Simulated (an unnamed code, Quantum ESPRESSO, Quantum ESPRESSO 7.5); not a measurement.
# Ballistic transmission: C2 in line between two Si chains

Aim: the zero-bias transmission with pwcond for this junction: C2 in line between two Si chains.

Main program and level: Quantum ESPRESSO 7.5; plane-wave DFT, PBE, GBRV ultrasoft pseudopotentials (cross-check by the unnamed code with PAW datasets).

### Step 1. The structure

The cell holds 12 atoms: 10 Si and 2 C. Its edges and angles: a = 7.500 Å, b = 7.500 Å, c = 24.403 Å, α = 90.0°, β = 90.0°, γ = 90.0°. Regions: left lead, 5 atoms (5 Si); channel, 2 atoms (2 C); right lead, 5 atoms (5 Si). Vacuum lies along a and b. The structure is stacked along c, and the current runs across the ab planes.

### Step 2. SCF with pw.x

One periodic cell holds a stretch of lead, the junction and more lead; the atoms stay as built.

The input, scf.in:

```
&control
  prefix = 'scf'
  outdir = './out'
  pseudo_dir = './pseudo'
  calculation = 'scf'
  tprnfor = .true.
/
&system
  ibrav = 0
  nat = 12
  ntyp = 2
  ecutwfc = 34
  ecutrho = 170
  occupations = 'smearing'
  smearing = 'mv'
  degauss = 0.01
/
&electrons
  conv_thr = 1e-07
  mixing_beta = 0.25
  electron_maxstep = 120
  mixing_mode = 'local-TF'
/
ATOMIC_SPECIES
  Si  28.0850  si_pbe_v1.uspp.F.UPF
  C   12.0110  c_pbe_v1.2.uspp.F.UPF
CELL_PARAMETERS angstrom
  7.50000000000000 0.00000000000000 0.00000000000000
  0.00000000000000 7.50000000000000 0.00000000000000
  0.00000000000000 0.00000000000000 24.40300000000000
ATOMIC_POSITIONS crystal
  Si  0.500000000000 0.500000000000 0.000000000000
  Si  0.500000000000 0.500000000000 0.090152850059
  Si  0.500000000000 0.500000000000 0.180305700119
  Si  0.500000000000 0.500000000000 0.270458550178
  Si  0.500000000000 0.500000000000 0.360611400238
  C   0.500000000000 0.500000000000 0.429516862681
  C   0.500000000000 0.500000000000 0.480330287260
  Si  0.500000000000 0.500000000000 0.549235749703
  Si  0.500000000000 0.500000000000 0.639388599762
  Si  0.500000000000 0.500000000000 0.729541449822
  Si  0.500000000000 0.500000000000 0.819694299881
  Si  0.500000000000 0.500000000000 0.909847149941
K_POINTS automatic
  1 1 3 0 0 0
```

On the command line:

```
$ OMP_NUM_THREADS=1 mpirun -n 2 pw.x -nk 1 -in scf.in > scf.out
```

The program printed:

```text
Program PWSCF v.7.5 starts
[citation notice left out]

     Parallel version (MPI & OpenMP), running on       2 processor cores
     Number of MPI processes:                 2
     Threads/MPI process:                     1

     MPI processes distributed on     1 nodes
[...]
Current dimensions of program PWSCF are:
     Max number of different atomic species (ntypx) = 10
     Max number of k-points (npk) =  40000
     Max angular momentum in pseudopotentials (lmaxx) =  4
     Message from routine setup:
     using ibrav=0 with symmetry is DISCOURAGED, use correct ibrav instead

     R & G space division:  proc/nbgrp/npool/nimage =       2
     Subspace diagonalization in iterative solution of the eigenvalue problem:
     a serial algorithm will be used

     Parallelization info
     --------------------
     sticks:   dense  smooth     PW     G-vecs:    dense   smooth      PW
     Min        1354    1088    276               173358   124152   15874
     Max        1355    1089    277               173373   124163   15885
     Sum        2709    2177    553               346731   248315   31759

     Using Slab Decomposition

     bravais-lattice index     =            0
     lattice parameter (alat)  =      14.1729  a.u.
     unit-cell volume          =    9263.2279 (a.u.)^3
     number of atoms/cell      =           12
     number of atomic types    =            2
     number of electrons       =        48.00
     number of Kohn-Sham states=           29
     kinetic-energy cutoff     =      34.0000  Ry
     charge density cutoff     =     170.0000  Ry
     scf convergence threshold =      1.0E-07
     mixing beta               =       0.2500
     number of iterations used =            8  local-TF  mixing
     Exchange-correlation= SLA  PW   PBE  PBE
                           (   1   4   3   4   0   0   0)

     celldm(1)=  14.172946  celldm(2)=   0.000000  celldm(3)=   0.000000
     celldm(4)=   0.000000  celldm(5)=   0.000000  celldm(6)=   0.000000

     crystal axes: (cart. coord. in units of alat)
               a(1) = (   1.000000   0.000000   0.000000 )
               a(2) = (   0.000000   1.000000   0.000000 )
               a(3) = (   0.000000   0.000000   3.253733 )

     reciprocal axes: (cart. coord. in units 2 pi/alat)
               b(1) = (  1.000000  0.000000  0.000000 )
               b(2) = (  0.000000  1.000000  0.000000 )
               b(3) = (  0.000000  0.000000  0.307339 )

     PseudoPot. # 1 for Si read from file:
     ./pseudo/si_pbe_v1.uspp.F.UPF
     Pseudo is Ultrasoft + core correction, Zval =  4.0
     Generated by new atomic code, or converted to UPF format
     Using radial grid of  899 points,  6 beta functions with:
                l(1) =   0
                l(2) =   0
                l(3) =   1
                l(4) =   1
                l(5) =   2
                l(6) =   2
     Q(r) pseudized with  8 coefficients,  rinner =    0.900   0.900   0.900
                                                       0.900   0.900

     PseudoPot. # 2 for C  read from file:
     ./pseudo/c_pbe_v1.2.uspp.F.UPF
     Pseudo is Ultrasoft + core correction, Zval =  4.0
     Generated by new atomic code, or converted to UPF format
     Using radial grid of  721 points,  4 beta functions with:
                l(1) =   0
                l(2) =   0
                l(3) =   1
                l(4) =   1
     Q(r) pseudized with  8 coefficients,  rinner =    1.100   1.100   1.100

     atomic species   valence    mass     pseudopotential
     Si                4.00    28.08500     Si( 1.00)
     C                 4.00    12.01100     C ( 1.00)

      8 Sym. Ops. (no inversion) found

   Cartesian axes

     site n.     atom                  positions (alat units)
         1        Si     tau(   1) = (   0.5000000   0.5000000   0.0000000  )
         2        Si     tau(   2) = (   0.5000000   0.5000000   0.2933333  )
         3        Si     tau(   3) = (   0.5000000   0.5000000   0.5866667  )
         4        Si     tau(   4) = (   0.5000000   0.5000000   0.8800000  )
         5        Si     tau(   5) = (   0.5000000   0.5000000   1.1733333  )
         6        C      tau(   6) = (   0.5000000   0.5000000   1.3975333  )
         7        C      tau(   7) = (   0.5000000   0.5000000   1.5628667  )
         8        Si     tau(   8) = (   0.5000000   0.5000000   1.7870667  )
         9        Si     tau(   9) = (   0.5000000   0.5000000   2.0804000  )
        10        Si     tau(  10) = (   0.5000000   0.5000000   2.3737333  )
        11        Si     tau(  11) = (   0.5000000   0.5000000   2.6670667  )
        12        Si     tau(  12) = (   0.5000000   0.5000000   2.9604000  )

     number of k points=     2  Marzari-Vanderbilt smearing, width (Ry)=  0.0100
                       cart. coord. in units 2pi/alat
        k(    1) = (   0.0000000   0.0000000   0.0000000), wk =   0.6666667
        k(    2) = (   0.0000000   0.0000000   0.1024464), wk =   1.3333333

     Dense  grid:   346731 G-vectors     FFT dimensions: (  60,  60, 192)

     Smooth grid:   248315 G-vectors     FFT dimensions: (  54,  54, 180)

     Estimated max dynamical RAM per process >     737.22 MB

     Estimated total dynamical RAM >       1.44 GB

     Initial potential from superposition of free atoms

     starting charge      47.9932, renormalised to      48.0000

     negative rho (up, down):  1.943E-05 0.000E+00
     Starting wfcs are   48 randomized atomic wfcs

     total cpu time spent up to now is        2.6 secs

     per-process dynamical memory:   161.7 Mb

     Self-consistent Calculation

     iteration #  1     ecut=    34.00 Ry     beta= 0.25
     Davidson diagonalization with overlap
     ethr =  1.00E-02,  avg # of iterations =  2.0

     negative rho (up, down):  7.736E-08 0.000E+00

     total cpu time spent up to now is        7.7 secs

     total energy              =    -117.38601803 Ry
     estimated scf accuracy    <       2.23369164 Ry

     iteration #  2     ecut=    34.00 Ry     beta= 0.25
[...]
total energy              =    -117.06082212 Ry
     estimated scf accuracy    <       1.14624889 Ry

     iteration #  3     ecut=    34.00 Ry     beta= 0.25
[...]
total energy              =    -117.19837579 Ry
     estimated scf accuracy    <       0.08551324 Ry

     iteration #  4     ecut=    34.00 Ry     beta= 0.25
[...]
total energy              =    -117.20063937 Ry
     estimated scf accuracy    <       0.03451765 Ry

     iteration #  5     ecut=    34.00 Ry     beta= 0.25
[...]
total energy              =    -117.19569447 Ry
     estimated scf accuracy    <       0.01835134 Ry

     iteration #  6     ecut=    34.00 Ry     beta= 0.25
[...]
total energy              =    -117.19704801 Ry
     estimated scf accuracy    <       0.00564621 Ry

     iteration #  7     ecut=    34.00 Ry     beta= 0.25
[...]
negative rho (up, down):  6.954E-07 0.000E+00

[...]
total energy              =    -117.19766704 Ry
     estimated scf accuracy    <       0.00213145 Ry

     iteration #  8     ecut=    34.00 Ry     beta= 0.25
[...]
negative rho (up, down):  1.218E-04 0.000E+00

[...]
total energy              =    -117.19775209 Ry
     estimated scf accuracy    <       0.00063631 Ry

     iteration #  9     ecut=    34.00 Ry     beta= 0.25
[...]
negative rho (up, down):  2.983E-05 0.000E+00

[...]
total energy              =    -117.19788685 Ry
     estimated scf accuracy    <       0.00009443 Ry

     iteration # 10     ecut=    34.00 Ry     beta= 0.25
[...]
negative rho (up, down):  6.492E-05 0.000E+00

[...]
total energy              =    -117.19795637 Ry
     estimated scf accuracy    <       0.00010296 Ry

     iteration # 11     ecut=    34.00 Ry     beta= 0.25
[...]
negative rho (up, down):  2.704E-04 0.000E+00

[...]
total energy              =    -117.19798141 Ry
     estimated scf accuracy    <       0.00002016 Ry

     iteration # 12     ecut=    34.00 Ry     beta= 0.25
[...]
negative rho (up, down):  2.072E-04 0.000E+00

[...]
total energy              =    -117.19798765 Ry
     estimated scf accuracy    <       0.00002282 Ry

     iteration # 13     ecut=    34.00 Ry     beta= 0.25
[...]
negative rho (up, down):  2.240E-04 0.000E+00

[...]
total energy              =    -117.19799002 Ry
     estimated scf accuracy    <       0.00000843 Ry

     iteration # 14     ecut=    34.00 Ry     beta= 0.25
[...]
negative rho (up, down):  2.389E-04 0.000E+00

[...]
total energy              =    -117.19798985 Ry
     estimated scf accuracy    <       0.00000668 Ry

     iteration # 15     ecut=    34.00 Ry     beta= 0.25
[...]
negative rho (up, down):  1.577E-04 0.000E+00

[...]
total energy              =    -117.19798885 Ry
     estimated scf accuracy    <       0.00000473 Ry

     iteration # 16     ecut=    34.00 Ry     beta= 0.25
[...]
negative rho (up, down):  1.504E-04 0.000E+00

[...]
total energy              =    -117.19798956 Ry
     estimated scf accuracy    <       0.00000212 Ry

     iteration # 17     ecut=    34.00 Ry     beta= 0.25
[...]
negative rho (up, down):  1.569E-04 0.000E+00

[...]
total energy              =    -117.19799002 Ry
     estimated scf accuracy    <       0.00000056 Ry

     iteration # 18     ecut=    34.00 Ry     beta= 0.25
[...]
negative rho (up, down):  1.480E-04 0.000E+00

[...]
total energy              =    -117.19799008 Ry
     estimated scf accuracy    <       0.00000016 Ry

     iteration # 19     ecut=    34.00 Ry     beta= 0.25
[...]
negative rho (up, down):  1.257E-04 0.000E+00

[...]
End of self-consistent calculation

          k = 0.0000 0.0000 0.0000 ( 31021 PWs)   bands (ev):

   -17.8512 -13.6777 -12.7177 -12.3921 -12.3829 -11.6145 -11.3911 -10.3898
    -9.9115  -8.7912  -8.0865  -7.1178  -7.0081  -7.0081  -4.5681  -4.5681
    -4.5422  -4.5422  -4.0441  -4.0441  -3.9991  -3.9364  -3.9364  -3.0051
    -2.9541  -2.9541  -2.8872  -2.8872  -1.9367

          k = 0.0000 0.0000 0.1024 ( 31026 PWs)   bands (ev):

   -17.8512 -13.6778 -12.6793 -12.5670 -12.1520 -11.8537 -11.1414 -10.6171
    -9.6998  -8.9617  -7.9589  -7.1714  -7.0081  -7.0081  -4.6167  -4.6167
    -4.4403  -4.4403  -4.2289  -4.2289  -3.9355  -3.6893  -3.6893  -3.3283
    -3.3283  -3.1307  -2.4578  -2.4578  -1.9431

     the Fermi energy is    -3.2666 ev

!    total energy              =    -117.19799021 Ry
     estimated scf accuracy    <       0.00000004 Ry
     smearing contrib. (-TS)   =      -0.00295226 Ry
     internal energy E=F+TS    =    -117.19503796 Ry

     The total energy is F=E-TS. E is the sum of the following terms:
     one-electron contribution =    -137.86922962 Ry
     hartree contribution      =      74.76510293 Ry
     xc contribution           =     -48.35635658 Ry
     ewald contribution        =      -5.73455469 Ry

     convergence has been achieved in  19 iterations

     negative rho (up, down):  1.257E-04 0.000E+00

     Forces acting on atoms (cartesian axes, Ry/au):

     atom    1 type  1   force =     0.00000000    0.00000000    0.00350825
     atom    2 type  1   force =     0.00000000    0.00000000    0.00867948
     atom    3 type  1   force =     0.00000000    0.00000000    0.01237963
     atom    4 type  1   force =     0.00000000    0.00000000    0.03166575
     atom    5 type  1   force =     0.00000000    0.00000000   -0.08590623
     atom    6 type  2   force =     0.00000000    0.00000000   -0.06139682
     atom    7 type  2   force =     0.00000000    0.00000000    0.06127611
     atom    8 type  1   force =     0.00000000    0.00000000    0.08592519
     atom    9 type  1   force =     0.00000000    0.00000000   -0.03166859
     atom   10 type  1   force =     0.00000000    0.00000000   -0.01235038
     atom   11 type  1   force =     0.00000000    0.00000000   -0.00861589
     atom   12 type  1   force =     0.00000000    0.00000000   -0.00349650

     Total force =     0.157394     Total SCF correction =     0.000188

[...]
=------------------------------------------------------------------------------=
   JOB DONE.
=------------------------------------------------------------------------------=
```

It took 90 s on 2 MPI ranks of Arm Neoverse V1, shared host; peak memory 1.4 GiB; 3 min of CPU time.

Read from the output:

* free energy: -1594.5599 eV
* Fermi energy: -3.267 eV

The program's own clock; routines nest. Time by routine:

| routine | wall time (s) | calls |
| --- | --- | --- |
| PWSCF | 89.43 | 1 |
| electrons | 85.13 | 1 |
| c_bands | 34.39 | 19 |
| cegterg | 32.38 | 38 |
| h_psi | 26.27 | 124 |
| fftw | 22.06 | 6454 |
| sum_band | 20.23 | 19 |
| vloc_psi | 19.39 | 124 |
| newd | 14.36 | 20 |
| mix_rho | 14.35 | 19 |
| ffts | 9.3 | 1983 |
| calbec | 5.12 | 170 |
| h_psi:calbec | 3.44 | 124 |
| add_vuspsi | 3.39 | 124 |

The run needed 19 iterations to bring the estimated error under 1e-07 Ry; the largest force on any atom, held or free, is 2.21 eV/Å.

(Continued in part 2 of 4.)

[Logs are printed without paths, hosts, clocks, repeated set-up lines and the standing remarks that a program may print on its own settings, such as how far it seeks lower states.]

[Hosts, paths, dates, database ids (printed as entryN), source tags and the programs' standing remarks are cut or masked in the printed files.]

[Maps of the electrostatic potential energy from the unnamed code leave out the sawtooth potential of an applied field or a dipole correction, so their vacuum need not be flat; planar profiles and work functions include it.]
